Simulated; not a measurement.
Level of theory: DFT PBE, scalar-relativistic, plane waves, PAW. All cells share a 420 eV cutoff and Γ-centred k meshes spaced at most about 0.3 Å⁻¹ (about 0.25 or finer for metals, 2π included). No spin polarisation.

These are static total energies at zero pressure.

Compare these two cells of Si4Sn, each relaxed at this level.

A.

```cif
data_structure
_symmetry_space_group_name_H-M 'R-3m:H'
_symmetry_Int_Tables_number 166
_cell_length_a 3.7655
_cell_length_b 3.7655
_cell_length_c 23.3279
_cell_angle_alpha 90.000
_cell_angle_beta 90.000
_cell_angle_gamma 120.000
_cell_volume 286.45
loop_
_atom_site_label
_atom_site_type_symbol
_atom_site_symmetry_multiplicity
_atom_site_Wyckoff_symbol
_atom_site_fract_x
_atom_site_fract_y
_atom_site_fract_z
_atom_site_occupancy
Si1 Si 6 c 0.66667 0.33333 0.75058 1
Si2 Si 6 c 0.33333 0.66667 0.87055 1
Sn1 Sn 3 a 0.00000 0.00000 0.00000 1
```

B.

```cif
data_structure
_symmetry_space_group_name_H-M 'R-3m:H'
_symmetry_Int_Tables_number 166
_cell_length_a 3.8073
_cell_length_b 3.8073
_cell_length_c 24.9291
_cell_angle_alpha 90.000
_cell_angle_beta 90.000
_cell_angle_gamma 120.000
_cell_volume 312.95
loop_
_atom_site_label
_atom_site_type_symbol
_atom_site_symmetry_multiplicity
_atom_site_Wyckoff_symbol
_atom_site_fract_x
_atom_site_fract_y
_atom_site_fract_z
_atom_site_occupancy
Si1 Si 6 c 0.66667 0.33333 0.08264 1
Si2 Si 6 c 0.33333 0.66667 0.11912 1
Sn1 Sn 3 a 0.00000 0.00000 0.00000 1
```

Question: Which form is favoured at zero pressure, and by what margin per atom?

Answer: B is lower, by 121 meV/atom. A has space group R-3m (No. 166), 19.1 Å³/atom and no gap on its mesh; B has space group R-3m (No. 166), 20.9 Å³/atom and no gap. Counting Si atoms around Sn (those within 1.25 times the shortest such distance or 1.15 times the sum of covalent radii; a plus sign parts nearer from farther groups; the shortest distance is added where it is long for a bond), A has Sn 6 and B has Sn 6+6 from 3.0 Å. The lower one is the more open, so pressure narrows the difference. Even the lower one lies +0.19 eV/atom against the reference forms of the elements (uncorrected), so neither is stable at this level. In A, around Si on its first site lie 3 Si at 2.42 Å and 3 Sn at 2.93 Å; around Si on its second site lie 3 Si at 2.42 Å and 3 Si at 2.78 Å; around Sn lie 6 Si at 2.93 Å. In B, around Si on its first site lie 3 Si at 2.38 Å and 3 Sn at 3.01 Å; Si on its second site has 4 Si at 2.37–2.38 Å; Sn has 6 Si at 3.01 Å and 6 Si at 3.69 Å. Origin: A, invented; B, invented, then shaken at random and relaxed again. Shaken at random and relaxed again, A falls into B, 121 meV/atom lower, so it is a saddle point or a shallow minimum.

Cells without such a test can be saddle points.
